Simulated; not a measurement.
Level of theory: DFT PBE, scalar-relativistic, plane waves, PAW. All cells share a 420 eV cutoff and Γ-centred k meshes spaced at most about 0.3 Å⁻¹ (about 0.25 or finer for metals, 2π included). No spin polarisation.

These are static total energies at zero pressure.

Compare these two cells of BiBr2, each relaxed at this level.

A.

```xyz
6
Lattice="5.3253 0.0000 0.0000 0.0000 5.3253 0.0000 0.0000 0.0000 8.4506" Properties=species:S:1:pos:R:3 pbc="T T T"
Bi    0.0000    0.0000    0.0000
Bi    2.6627    2.6627    4.2253
Br    0.0000    2.6627    1.1126
Br    0.0000    2.6627    5.3379
Br    2.6627    0.0000    3.1127
Br    2.6627    0.0000    7.3379
```

B.

```xyz
3
Lattice="0.0000 3.6751 3.6751 3.6751 0.0000 3.6751 3.6751 3.6751 0.0000" Properties=species:S:1:pos:R:3 pbc="T T T"
Bi    3.6751    3.6751    3.6751
Br    1.8376    1.8376    1.8376
Br    5.5127    5.5127    5.5127
```

Question: Which is lower in energy, and by how much?

Answer: A is lower, by 96 meV/atom. A has space group P4_2/nmc (No. 137), 39.9 Å³/atom and no gap on its mesh; B has the fluorite type, space group Fm-3m (No. 225), 33.1 Å³/atom and no gap. Counting Br atoms around Bi (those within 1.25 times the shortest such distance or 1.15 times the sum of covalent radii; the shortest distance is added where it is long for a bond), A has Bi 4 and B has Bi 8 from 3.2 Å. In A, around Bi lie 4 Br at 2.89 Å; around Br lie 2 Bi at 2.89 Å. In B, around Bi lie 8 Br at 3.18 Å; Br is surrounded by 4 Bi at 3.18 Å and 6 Br at 3.68 Å. Both come from invented guesses.

No dispersion correction is applied, so the spacing and binding between layers, chains or molecules are poorly described (P4_2/nmc), and this can change margins and order among such cells. Spin–orbit coupling, which can matter for Bi, is left out. In Fm-3m an odd number of electrons in the primitive cell allows no gap without spin; a larger cell or a magnetic state could open one. Cells relaxed within their symmetry can be saddle points.
